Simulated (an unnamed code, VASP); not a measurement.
# Ti3B4 in VASP and in the unnamed code

```xyz
7
Lattice="4.5037 0.0000 0.0000 0.0000 4.5037 0.0000 0.0000 0.0000 4.5037" Properties=species:S:1:pos:R:3 pbc="T T T"
Ti    2.2518    2.2518    0.0000
Ti    0.0000    2.2518    2.2518
Ti    2.2518    0.0000    2.2518
B     2.2518    2.2518    2.2518
B     2.2518    0.0000    0.0000
B     0.0000    2.2518    0.0000
B     0.0000    0.0000    2.2518
```

Change from the starting cell: species swapped into the W3N4 type (Pm-3m, No. 221).

Alike in both runs: functional PBE; k mesh 8 × 8 × 8; occupations gaussian, width 0.1 eV; no spin polarisation.

The unnamed code relaxed the structure, and its values are those at the end. VASP's run is a single point on that final structure, the one shown.

```csv
,VASP,unnamed code
version,VASP 6.6.1,unnamed code
potentials or method,"VASP PAW PBE potentials, release 64 (Ti_sv, B)","scalar-relativistic, plane waves, PAW"
plane-wave cutoff (eV),520,420
valence electrons in the cell,48,48
```

|  | VASP | unnamed code | unnamed code less VASP |
| --- | --- | --- | --- |
| gap on the k mesh at the Fermi level (eV) | none | none | - |
| pressure (GPa) | 0.0 | 0.0 | +0.04 |

A gap of «none» marks a metal or a gap that the smearing closes.

How long it took:

- unnamed code: 7 s of wall time on 1 thread of an Intel Xeon 6975P-C (Granite Rapids), started by `dft run input.yaml --threads 1 --pin off --max-ram 2048MiB --backend cpu --events-out ev --progress --plain --runs-dir out`.

Each time is that of a single run on a shared host, so it is rough. The unnamed code's time covers its whole relaxation, of 2 steps. The unnamed code was a development build.
